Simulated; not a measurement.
MnO, a known structure type with other elements, at an estimated volume

```
Mn O
1.0
     1.67683    2.90435    0.00000
    -1.67683    2.90435    0.00000
     0.00000    0.00000    5.47005
Mn O
2 2
Direct
  0.33333 0.33333 0.00000
  0.66667 0.66667 0.50000
  0.33333 0.33333 0.38500
  0.66667 0.66667 0.88500
```

Single point with PBE, spin-orbit coupling. Cutoff 420 eV, PAW datasets, 7×7×4 Γ-centred k mesh, gaussian filling (width 0.1164 eV).

Magnetic state (reached from a saved solution, and it need not be the lowest): Mn1 along (0.00, 0.00, 1.00), Mn2 along (0.00, 0.00, -1.00).

(1) Where is the largest force?

(2) How large are the moments?

(3) Is the cell too large or too small?

(4) What happens at the Fermi level?

(5) Give the Bader charges.

Origin: a known structure type with other elements, at an estimated volume, so it need not be a known compound. Caveats: semilocal functionals often miss the gap of such magnets; the k mesh is coarse if the cell is a metal; the SCF threshold is loose for a stress.

Answers

(1) The largest is on O3 (and as large on other atoms): 0.67 eV/Å, components (0.00, 0.00, -0.67). It makes 108° with the line to a nearest neighbour, Mn2 at 2.04 Å.

(2) Mn1 4.41, Mn2 4.41 μB of spin moment in Bader basins; net size 0.00 μB a cell.

(3) The pressure is 0.1 GPa (compression positive), so with the atoms held at these fractions the cell is close to zero pressure. The principal stresses -6.9, 3.6, 3.6 GPa differ, so its shape would change too.

(4) It is a metal, with about 0.56 states/eV a cell as the mean within 0.25 eV of the Fermi level, mostly Mn d (55 %) and O p (34 %).

(5) Bader charges in e: Mn +1.34, O -1.34. In the mean Mn gives up most and O takes most.

Cost: the run behind this (4 atoms in its input) took 34 s (wall time) on 2 threads (processor not recorded). The program was a development build.
